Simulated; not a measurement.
LaSb in the zincblende structure, relaxed with r2SCAN. Space group F-43m (No. 216), cubic; conventional cell a = 7.274 Å, 48.11 Å³ an atom. Around La lie 4 Sb at 3.15 Å; around Sb lie 4 La at 3.15 Å.

The axes x, y and z are those of this cell:
```yaml
crystal:
  lattice:
    - [0.00000, 3.63697, 3.63697]
    - [3.63697, 0.00000, 3.63697]
    - [3.63697, 3.63697, 0.00000]
  atoms:
    - { symbol: La, position: [0.00000, 0.00000, 0.00000] }
    - { symbol: Sb, position: [0.25000, 0.25000, 0.25000] }
```

Unstrained: With PBE the gap is 1.310 eV and direct, at W. r2SCAN gives a direct gap of 1.539 eV at W. With HSE06 the gap is 1.837 eV and direct, at W. Meshes: PBE 6×6×6, r2SCAN 6×6×6, HSE06 4×4×4. Strains are changes of length per length, and xy shears are angles. After each strain the atoms were relaxed again with r2SCAN within the symmetry that the strain leaves, so tilts or polar shifts that break it weren't tested; points keep the names that they have in the unstrained zone. No spin polarisation and no zero-point or thermal motion; the cell was built from a prototype and may be hypothetical.

Q: Apply uniaxial +5.8 % along x, other directions held. How far does the gap move, against the unstrained cell?

A: HSE06: the gap goes from 1.837 to 1.786 eV (-0.051 eV); the edges move from W to X.

Q: Apply xy shear, engineering strain (angle) +4.62 %. How far does the gap move, against the unstrained cell?

A: HSE06: the gap goes from 1.837 to 1.765 eV (-0.072 eV); it turns from direct (W) to indirect (X → W [(-1/2, -1/4, 1/4)]).

Q: One strain changed the r2SCAN stress by xx -1.31, yy -1.31, zz -1.31, xy -0.20, xz -0.20, yz -0.20 GPa (compression positive) and the gap by +0.021 eV (PBE), +0.016 eV (r2SCAN), +0.010 eV (HSE06). Which kind of strain was it, and roughly how large?

A: Uniaxial +4.02 % along [111], other directions held. The pattern of the stress gives the kind; the size needs the stiffness, so it is an estimate.

No spin-orbit coupling is included; it can move band edges with weight on the heavy atoms by tenths of an eV.

The meshes of the hybrids are coarse, so their gaps aren't converged to the digits shown.

Wall time of the runs with 2 atoms in the input: PBE single point (2 runs), 1.8 to 2.2 s each; r2SCAN single point (2 runs), 3.4 to 4.4 s each; HSE06 single point (4 runs), 31 to 67 s each. They ran on 4 threads of AMD EPYC (Zen 3), where recorded. Launch command of the longest: `dft run input.yaml --threads 4 --pin off --max-ram 4608MiB --backend cpu --events-out ev --progress --plain --runs-dir out`. Each time covers all that its run computed. Some hosts were shared, and the program was a development build.
